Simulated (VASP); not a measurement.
# TaS2 in VASP: a series of runs

One slab, TaS2, is run at these levels: PBE+D3(BJ); tasks: single point.

Everything below comes from runs of VASP 6.6.1. Logs are shortened: lines on timing, memory, paths and dates and some standing lists are left out, and cuts for length are marked.

## (1) Starting point

The cell holds a slab with vacuum, 3 atoms: a = 3.308 Å, b = 3.308 Å, c = 32.000 Å, α = 90.00°, β = 90.00°, γ = 120.00°.

The cell was built by a generator and needn't be a form met in nature.

## (2) Single point, PBE+D3(BJ)

Contents of INCAR:

```
  PREC = Accurate
  ENCUT = 520
  EDIFF = 1E-6
  ISMEAR = 0
  SIGMA = 0.1
  LREAL = False
  LASPH = True
  NELM = 100
  ALGO = Normal
  ISIF = 2
  LWAVE = False
  LCHARG = False
  LDIPOL = True
  IDIPOL = 3
  DIPOL = 0.5 0.5 0.500
  GGA = PE
  IVDW = 12
  NBANDS = 18
```

Contents of KPOINTS:

```
regular mesh
0
Gamma
  6 6 1
```

Contents of POSCAR:

```
TaS2
1.0
    3.3078916278      0.0000000000      0.0000000000
   -1.6539458139      2.8647181826      0.0000000000
    0.0000000000      0.0000000000     32.0000000000
Ta S
1 2
Direct
    0.0000000000      0.0000000000      0.5000000000
    0.3333333333      0.6666666667      0.5491037819
    0.3333333333      0.6666666667      0.4508962181
```

Potentials or basis: VASP PAW PBE potentials, release 64 (Ta_pv, S).

The run is started by

```sh
$ cat potpaw_PBE.64/Ta_pv/POTCAR potpaw_PBE.64/S/POTCAR > POTCAR
$ mpirun -np 1 vasp_std > vasp.out
```

OUTCAR:

```text
PREC = Accurate
   ENCUT = 520
   EDIFF = 1E-6
   ISMEAR = 0
   LREAL = False
   LASPH = True
   NELM = 100
   ISIF = 2
   GGA = PE
   IVDW = 12
 IVDW          = 12

 ion  position               nearest neighbor table
   1  0.000  0.000  0.500-   2 2.47   3 2.47   2 2.47   3 2.47   2 2.47   3 2.47
   2  0.333  0.667  0.549-   1 2.47   1 2.47   1 2.47
   3  0.333  0.667  0.451-   1 2.47   1 2.47   1 2.47

  LATTYP: Found a hexagonal cell.
 ALAT       =     3.3078916278
 C/A-ratio  =     9.6738356635

  Lattice vectors:

 A1 = (   3.3078916278,   0.0000000000,   0.0000000000)
 A2 = (  -1.6539458139,   2.8647181826,   0.0000000000)
 A3 = (   0.0000000000,   0.0000000000,  32.0000000000)

Analysis of symmetry for initial positions (statically):
=====================================================================
 Subroutine PRICEL returns:
 Original cell was already a primitive cell.

 Routine SETGRP: Setting up the symmetry group for a
 hexagonal supercell.

 Subroutine GETGRP returns: Found 12 space group operations
 (whereof 12 operations were pure point group operations)
 out of a pool of 24 trial point group operations.

The static configuration has the point symmetry D_3h.

Analysis of symmetry for dynamics (positions and initial velocities):
=====================================================================
 Subroutine PRICEL returns:
 Original cell was already a primitive cell.

 Routine SETGRP: Setting up the symmetry group for a
 hexagonal supercell.

 Subroutine GETGRP returns: Found 12 space group operations
 (whereof 12 operations were pure point group operations)
 out of a pool of 24 trial point group operations.

The dynamic configuration has the point symmetry D_3h.

 Subroutine INISYM returns: Found 12 space group operations
 (whereof 12 operations are pure point group operations),
 and found     1 'primitive' translations

----------------------------------------------------------------------------------------

                                     Primitive cell

  volume of cell :     303.2377

  direct lattice vectors                    reciprocal lattice vectors
     3.307891628  0.000000000  0.000000000     0.302307364  0.174537238  0.000000000
    -1.653945814  2.864718183  0.000000000     0.000000000  0.349074477  0.000000000
     0.000000000  0.000000000 32.000000000     0.000000000  0.000000000  0.031250000

  length of vectors
     3.307891628  3.307891628 32.000000000     0.349074477  0.349074477  0.031250000

  position of ions in fractional coordinates (direct lattice)
     0.000000000  0.000000000  0.500000000
     0.333333333  0.666666667  0.549103782
     0.333333333  0.666666667  0.450896218

  ion indices of the primitive-cell ions
   primitive index   ion index
                 1           1
                 2           2
                 3           3

----------------------------------------------------------------------------------------

 KPOINTS: regular mesh

Automatic generation of k-mesh.
 Grid dimensions read from file:
 generate k-points for:    6    6    1

 Generating k-lattice:

  Cartesian coordinates                     Fractional coordinates (reciprocal lattice)
     0.050384561  0.029089540  0.000000000     0.166666667 -0.000000000  0.000000000
     0.000000000  0.058179079  0.000000000     0.000000000  0.166666667  0.000000000
     0.000000000  0.000000000  0.031250000     0.000000000  0.000000000  1.000000000

  Length of vectors
     0.058179079  0.058179079  0.031250000

  Shift w.r.t. Gamma in fractional coordinates (k-lattice)
     0.000000000  0.000000000  0.000000000

 Subroutine IBZKPT returns following result:
 ===========================================

 Found      7 irreducible k-points:

 Following reciprocal coordinates:
            Coordinates               Weight
  0.000000  0.000000  0.000000      1.000000
  0.166667 -0.000000  0.000000      6.000000
  0.333333  0.000000  0.000000      6.000000
  0.500000  0.000000  0.000000      3.000000
  0.166667  0.166667  0.000000      6.000000
  0.333333  0.166667  0.000000     12.000000
  0.333333  0.333333  0.000000      2.000000
   k-points           NKPTS =      7   k-points in BZ     NKDIM =      7   number of bands    NBANDS=     18
   number of dos      NEDOS =    301   number of ions     NIONS =      3
   total plane-waves  NPLWV = 188160
   dimension x,y,z NGX =    28 NGY =   28 NGZ =  240
   dimension x,y,z NGXF=    56 NGYF=   56 NGZF=  480
   ions per type =               1   2
   NGX,Y,Z   is equivalent  to a cutoff of  14.07, 14.07, 12.47 a.u.
   NGXF,Y,Z  is equivalent  to a cutoff of  28.14, 28.14, 24.94 a.u.
 SYSTEM =  unknown system
   PREC   = accura    normal or accurate (medium, high low for compatibility)
   ISTART =      0    job   : 0-new  1-cont  2-samecut
   ICHARG =      2    charge: 1-file 2-atom 10-const
   ISPIN  =      1    spin polarized calculation?
   LNONCOLLINEAR =      F non collinear calculations
   LSORBIT =      F    spin-orbit coupling
   LASPH  =      T    aspherical Exc in radial PAW
   ENCUT  =  520.0 eV  38.22 Ry    6.18 a.u.   6.15  6.15 59.50*2*pi/ulx,y,z
   NELM   =    100;   NELMIN=  2; NELMDL= -5     # of ELM steps
   EDIFF  = 0.1E-05   stopping-criterion for ELM
   LREAL  =      F    real-space projection
   EDIFFG = 0.1E-04   stopping-criterion for IOM
   NSW    =      0    number of steps for IOM
   IBRION =     -1    ionic relax: 0-MD 1-quasi-New 2-CG
   NFREE  =      0    steps in history (QN), initial steepest desc. (CG)
   ISIF   =      2    stress and relaxation
   ISYM   =      2    0-nonsym 1-usesym 2-fastsym
   POTIM  = 0.5000    time-step for ionic-motion
   TEBEG  =    0.0;   TEEND  =   0.0 temperature during run
   PSTRESS=    0.0 pullay stress
   NELECT =      23.0000    total number of electrons
   NUPDOWN=      -1.0000    fix difference up-down
   EMIN   =  10.00;   EMAX   =-10.00  energy-range for DOS
   EFERMI =   0.00;   METHOD = LEGACY
   ISMEAR =     0;   SIGMA  =   0.10  broadening in eV -4-tet -1-fermi 0-gaus
   EFERMI_NEDOS =   21; number of points for ismear=-14 and -15
   IALGO  =     38    algorithm
   IMIX   =      4    mixing-type and parameters
     AMIX     =   0.40;   BMIX     =  1.00
     AMIX_MAG =   1.60;   BMIX_MAG =  1.00
  volume/ion in A,a.u.               =     101.08       682.12
  Fermi-wavevector in a.u.,A,eV,Ry     =   0.692984  1.309549  6.533878  0.480226
  Thomas-Fermi vector in A             =   1.775070
   LORBIT       =      0    0 simple, 1 ext, 2 COOP (PROOUT), +10 PAW based schemes
   GGA     = PE    functional components
   LHFCALC =     F    Hartree Fock is set to
   AEXX    =    0.0000 exact exchange contribution
   IVDW    =    12    specifies the selected vdW correction
   LEPSILON=     F    determine dielectric tensor
   LRPA    =     F    only Hartree local field effects (RPA)
 non-spin polarized calculation
 Gauss-broadening in eV      SIGMA  =   0.10
  energy-cutoff  :      520.00
  volume of cell :      303.24
 maximum number of plane-waves:      8196
 NGX is ok and might be reduce to    28
   NGX = 13   NGY = 13   NGZ =119

 number of electron      22.9999998 magnetization

 dipolmoment           0.000000      0.000000      0.000000 electrons x Angstroem

 Free energy of the ion-electron system (eV)
  ---------------------------------------------------
  ext. energy  EPLUGINS =         0.00000000
  ---------------------------------------------------
  free energy    TOTEN  =       -23.20706375 eV

  energy without entropy =      -23.18519929  energy(sigma->0) =      -23.19613152

 E-fermi :  -3.8384     XC(G=0):  -2.3361

 val. band max:       -3.9169204559   @ k =   0.1667   0.1667   0.0000
 cond. band min:      -3.8047161047   @ k =   0.3333   0.1667   0.0000
 fundamental gap:      0.1122043512
 Fermi energy:        -3.8384311468

 k-point     1 :       0.0000    0.0000    0.0000
  band No.  band energies     occupation
      1     -38.3551      2.00000
      2     -38.2345      2.00000
      3     -38.2345      2.00000
      4     -17.9226      2.00000
      5     -16.3720      2.00000
      6      -9.5018      2.00000
[... 10 lines left out ...]
     17       0.8819      0.00000
     18       1.7133      0.00000

 k-point     2 :       0.1667   -0.0000    0.0000
  band No.  band energies     occupation
      1     -38.3396      2.00000
      2     -38.3165      2.00000
      3     -38.2533      2.00000
      4     -17.5382      2.00000
      5     -16.2535      2.00000
      6      -9.0451      2.00000
[... 10 lines left out ...]
     17       2.0277      0.00000
     18       2.2169      0.00000

 k-point     3 :       0.3333    0.0000    0.0000
  band No.  band energies     occupation
      1     -38.4766      2.00000
      2     -38.3085      2.00000
      3     -38.2907      2.00000
      4     -16.6631      2.00000
      5     -15.9883      2.00000
      6      -8.9851      2.00000
[... 10 lines left out ...]
     17       2.8759      0.00000
     18       3.4797      0.00000

 k-point     4 :       0.5000    0.0000    0.0000
  band No.  band energies     occupation
      1     -38.5548      2.00000
      2     -38.3093      2.00000
      3     -38.2929      2.00000
      4     -16.1394      2.00000
      5     -15.8373      2.00000
      6      -9.6308      2.00000
[... 10 lines left out ...]
     17       1.5644      0.00000
     18       4.0995      0.00000

 k-point     5 :       0.1667    0.1667    0.0000
  band No.  band energies     occupation
      1     -38.4220      2.00000
      2     -38.3163      2.00000
      3     -38.2969      2.00000
      4     -16.9008      2.00000
      5     -16.0559      2.00000
      6      -8.5048      2.00000
[... 10 lines left out ...]
     17       3.0279      0.00000
     18       3.1490      0.00000

 k-point     6 :       0.3333    0.1667    0.0000
  band No.  band energies     occupation
      1     -38.5150      2.00000
      2     -38.3508      2.00000
      3     -38.2929      2.00000
      4     -16.1541      2.00000
      5     -15.8234      2.00000
      6      -9.1346      2.00000
[... 10 lines left out ...]
     17       2.7164      0.00000
     18       4.3683      0.00000

 k-point     7 :       0.3333    0.3333    0.0000
  band No.  band energies     occupation
      1     -38.4761      2.00000
      2     -38.4395      2.00000
      3     -38.2851      2.00000
      4     -15.8846      2.00000
      5     -15.7219      2.00000
      6      -8.8506      2.00000
[... 10 lines left out ...]
     17       3.1908      0.00000
     18       3.4508      0.00000

------------------------ aborting loop because EDIFF is reached ----------------------------------------

 vacuum level on the upper side and lower side of the slab       (xc-potential included)        -0.006        -0.006

 Edisp (eV)   -0.86668

 E8    (eV) :    -0.3953

  FORCE on cell =-STRESS in cart. coord.  units (eV):
  Direction    XX          YY          ZZ          XY          YZ          ZX
  --------------------------------------------------------------------------------------
  -------------------------------------------------------------------------------------
  Total      -0.01225    -0.01225    -0.04438     0.00000     0.00000     0.00000
  in kB      -0.06473    -0.06473    -0.23451     0.00000     0.00000     0.00000
  external pressure =       -0.12 kB  Pullay stress =        0.00 kB

 VOLUME and BASIS-vectors are now :
 -----------------------------------------------------------------------------
  energy-cutoff  :      520.00
  volume of cell :      303.24
      direct lattice vectors                 reciprocal lattice vectors
     3.307891628  0.000000000  0.000000000     0.302307364  0.174537238  0.000000000
    -1.653945814  2.864718183  0.000000000     0.000000000  0.349074477  0.000000000
     0.000000000  0.000000000 32.000000000     0.000000000  0.000000000  0.031250000

 POSITION                                       TOTAL-FORCE (eV/Angst)
 -----------------------------------------------------------------------------------
      0.00000      0.00000     16.00000         0.000000     -0.000000      0.000000
     -0.00000      1.90981     17.57132         0.000000     -0.000000     -0.006759
     -0.00000      1.90981     14.42868        -0.000000      0.000000      0.006759
 -----------------------------------------------------------------------------------
    total drift:                                0.000000     -0.000000     -0.000000

  FREE ENERGIE OF THE ION-ELECTRON SYSTEM (eV)
  ---------------------------------------------------
  free  energy   TOTEN  =       -24.0737398354 eV

  energy  without entropy=      -24.0518753767  energy(sigma->0) =      -24.06280761

 vacuum level on the upper side and lower side of the slab         2.015         2.015
```

It took 45 s on 1 thread of AMD EPYC 9R45 (Zen 5), shared host; peak memory 0.43 GiB.

Results:

* Free energy: -24.0737 eV
* Largest force: 0.007 eV/Å
* Band gap on the k mesh: none (metal or under the smearing width)
* Dispersion energy per atom: -0.289 eV

Forces in eV/Å, atoms in the order of the input:
```
Ta   0.000  0.000  0.000
S    0.000  0.000 -0.007
S    0.000  0.000  0.007
```

Caveat: the k mesh is coarse (spacing up to 0.37 Å⁻¹), so the values aren't converged. Spin-orbit coupling is left out, which matters for the levels of Ta.

## (3) Single point, PBE+D3(BJ)

This run uses another cell than the first one, of 115.55 Å³/atom, 1.143 times its volume.

Contents of INCAR:

```
ALGO = Normal ; DIPOL = 0.5 0.5 0.500
EDIFF = 1E-6 ; ENCUT = 520
GGA = PE ; IDIPOL = 3
ISIF = 2 ; ISMEAR = 0
IVDW = 12 ; LASPH = T
LCHARG = F ; LDIPOL = T
LREAL = F ; LWAVE = F
NBANDS = 18 ; NELM = 100
PREC = Accurate ; SIGMA = 0.1
```

Contents of KPOINTS:

```
k-points
0
Gamma
  6 6 1
```

Contents of POSCAR:

```
TaS2
1.0
    3.5367752000      0.0000000000      0.0000000000
   -1.7683876000      3.0629371707      0.0000000000
    0.0000000000      0.0000000000     32.0000000000
Ta S
1 2
Direct
    0.0000000000      0.0000000000      0.5000000000
    0.3333333333      0.6666666667      0.5518812755
    0.3333333333      0.6666666667      0.4481187245
```

Potentials or basis: VASP PAW PBE potentials, release 64 (Ta_pv, S).

The run is started by

```sh
$ cat potpaw_PBE.64/Ta_pv/POTCAR potpaw_PBE.64/S/POTCAR > POTCAR
$ mpirun -np 1 vasp_std > vasp.out
```

It took 46 s on 1 thread of AMD EPYC 9R45 (Zen 5), shared host; peak memory 0.43 GiB.

Results (log left out):

```
Free energy                : -23.3245 eV
Largest force              : 2.137 eV/Å
Band gap on the k mesh     : none (metal or under the smearing width)
Dispersion energy per atom : -0.245 eV
```

Forces in eV/Å, atoms in the order of the input:
```
Ta   0.000  0.000  0.000
S    0.000  0.000 -2.137
S    0.000  0.000  2.137
```

Levels at points of the mesh, in eV from the Fermi level:
```csv
k point,band 8,band 9,band 10,band 11,band 12,band 13,band 14,band 15
"(0.00, 0.00, 0.00)",-2.14,-1.44,-1.28,-1.28,0.83,2.56,2.56,2.64
"(0.50, 0.00, 0.00)",-3.40,-2.55,-1.54,-1.34,-0.23,2.75,3.00,3.70
```

The run has no spin-orbit coupling, so splittings on Ta are missing.
